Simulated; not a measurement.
Level of theory: DFT PBE, scalar-relativistic, plane waves, PAW. Settings: cutoff 420 eV, Γ-centred meshes spaced at most about 0.3 Å⁻¹, and about 0.25 Å⁻¹ or finer for metals (2π included), Gaussian smearing. No spin polarisation.

Temperature and zero-point effects are left out.

Two forms of SbAu3S3 were relaxed alike.

A.

Space group Pm (No. 6). a = 5.546 Å, b = 5.394 Å, c = 5.616 Å, α = 90.00°, β = 106.57°, γ = 90.00°
```json
{"atom": "Sb", "site": "1b", "symmetry": "m", "x": "0.0836", "y": "0.5000", "z": "0.8163"}
{"atom": "S", "site": "1a", "symmetry": "m", "x": "0.1366", "y": "0.0000", "z": "0.3873"}
{"atom": "S", "site": "1a", "symmetry": "m", "x": "0.5502", "y": "0.0000", "z": "0.9731"}
{"atom": "S", "site": "1a", "symmetry": "m", "x": "0.1812", "y": "0.0000", "z": "0.7639"}
{"atom": "Au", "site": "1b", "symmetry": "m", "x": "0.6268", "y": "0.5000", "z": "0.4706"}
{"atom": "Au", "site": "1b", "symmetry": "m", "x": "0.1102", "y": "0.5000", "z": "0.3191"}
{"atom": "Au", "site": "1b", "symmetry": "m", "x": "0.6104", "y": "0.5000", "z": "0.9708"}
```

B.

Space group Amm2 (No. 38). a = 5.438 Å, b = 7.218 Å, c = 8.273 Å, α = 90.00°, β = 90.00°, γ = 90.00°
| atom | site | symmetry | x | y | z |
| --- | --- | --- | --- | --- | --- |
| Sb | 2a | mm2 | 0.0000 | 0.5000 | 0.3705 |
| S | 4e | m.. | 0.5000 | 0.7406 | 0.1657 |
| S | 2b | mm2 | 0.5000 | 0.5000 | 0.2975 |
| Au | 2a | mm2 | 0.0000 | 0.5000 | 0.9164 |
| Au | 4d | m.. | 0.0000 | 0.7800 | 0.1427 |

Question: Which form is favoured at zero pressure, and by what margin per atom?

Answer: A is lower, by 15 meV/atom. A has space group Pm (No. 6), 23.0 Å³/atom and no gap on its mesh; B has space group Amm2 (No. 38), 23.2 Å³/atom and no gap. The shortest distance is 2.05 Å (S–S) in A and 2.05 Å (S–S) in B. A and B both hold S–S units of three or more atoms. Even the lower one lies +0.16 eV/atom against the reference forms of the elements (uncorrected), so neither is stable at this level. In A, Sb has 5 Au at 2.72–2.99 Å and 2 S at 2.78 Å; S on its first site has 1 S at 2.06 Å and 2 Au at 2.72 Å; Au on its first site is surrounded by 1 Sb at 2.72 Å, 3 Au at 2.75–2.84 Å and 1 Au at 3.04 Å; 4 more sites not described. In B, around Sb lie 4 Au at 2.76 Å and 2 S at 2.79 Å; S on a site of symmetry m has 1 S at 2.05 Å and 2 Au at 2.74 Å; Au on a site of symmetry mm2 is surrounded by 4 Au at 2.75–2.77 Å; 2 more sites not described. Origin: A, invented, then shaken at random and relaxed again; B, invented.

The k mesh leaves some 4 meV/atom of noise in the energy of each metallic cell. These runs have no spin–orbit coupling, which can matter for Au and Sb. Cells relaxed within their symmetry can be saddle points.
